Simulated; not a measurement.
## Relaxing antimony (A15)

Level of theory: DFT, PBEsol, plane waves (420 eV) with PAW, scalar-relativistic. The PAW files were generated under PBE, with cores re-solved for the functional.

k-point mesh 4×4×4, Fermi-Dirac smearing 0.1 eV, no spin polarisation. Cell and atoms relax.

Starting structure:

```yaml
crystal:
  lattice:
    - [6.0135035706, 0.0, 0.0]
    - [0.0, 6.0135035706, 0.0]
    - [0.0, 0.0, 6.0135035706]
  atoms:
    - { symbol: Sb, position: [0.0, 0.0, 0.0] }
    - { symbol: Sb, position: [0.5, 0.5, 0.5] }
    - { symbol: Sb, position: [0.25, 0.0, 0.5] }
    - { symbol: Sb, position: [0.75, 0.0, 0.5] }
    - { symbol: Sb, position: [0.5, 0.25, 0.0] }
    - { symbol: Sb, position: [0.5, 0.75, 0.0] }
    - { symbol: Sb, position: [0.0, 0.5, 0.25] }
    - { symbol: Sb, position: [0.0, 0.5, 0.75] }
hamiltonian:
  xc: pbesol
  pseudopotentials:
    kind: paw
    paw:
      Sb: "pseudopotentials/Sb.paw"
basis:
  ecutwfc: 420
  fft_grid_basis: typed
kpoints:
  mp_grid: { grid: [4, 4, 4], shift: [0, 0, 0] }
magnetization:
  spin_polarized: false
scf:
  occupations: { method: fermi_dirac, width: 0.1 }
relax:
  max_steps: 60
  f_tol: 0.01
  cell: {}
output:
  write_density: true
  write_potential: true
  elf: true
  volumetric_format: npy
```

Q: The pressure at the start is -1.2 GPa. By how much does the volume change?

A: From 27.18 to 26.68 Å³ per atom, -1.9 %. The final cell has a = 5.976 Å.

Q: How much energy does the relaxation gain?

A: 1.9 meV per atom.

Path of the relaxation (the plane waves are chosen anew near the end, which can shift the energy a little):

```json
{"step": "0", "E − E(final) (meV/atom)": "1.91", "V (Å³/atom)": "27.183", "P (GPa)": "-1.17", "max force (eV/Å)": "0.000"}
{"step": "1", "E − E(final) (meV/atom)": "0.74", "V (Å³/atom)": "26.314", "P (GPa)": "0.88", "max force (eV/Å)": "0.000"}
{"step": "2", "E − E(final) (meV/atom)": "-0.12", "V (Å³/atom)": "26.680", "P (GPa)": "-0.03", "max force (eV/Å)": "0.000"}
{"step": "3", "E − E(final) (meV/atom)": "0.00", "V (Å³/atom)": "26.680", "P (GPa)": "-0.03", "max force (eV/Å)": "0.000"}
```

Cost: the PBEsol relaxation behind this (8 atoms in its input) took 13 s of wall time on 4 threads of Arm Neoverse V1, with a peak memory of 0.77 GiB. The command was `dft run input.yaml --threads 4 --pin off --max-ram 8192MiB --backend cpu --events-out ev --progress --plain --runs-dir out`. The host was shared, so the time is rough. The program was a development build.
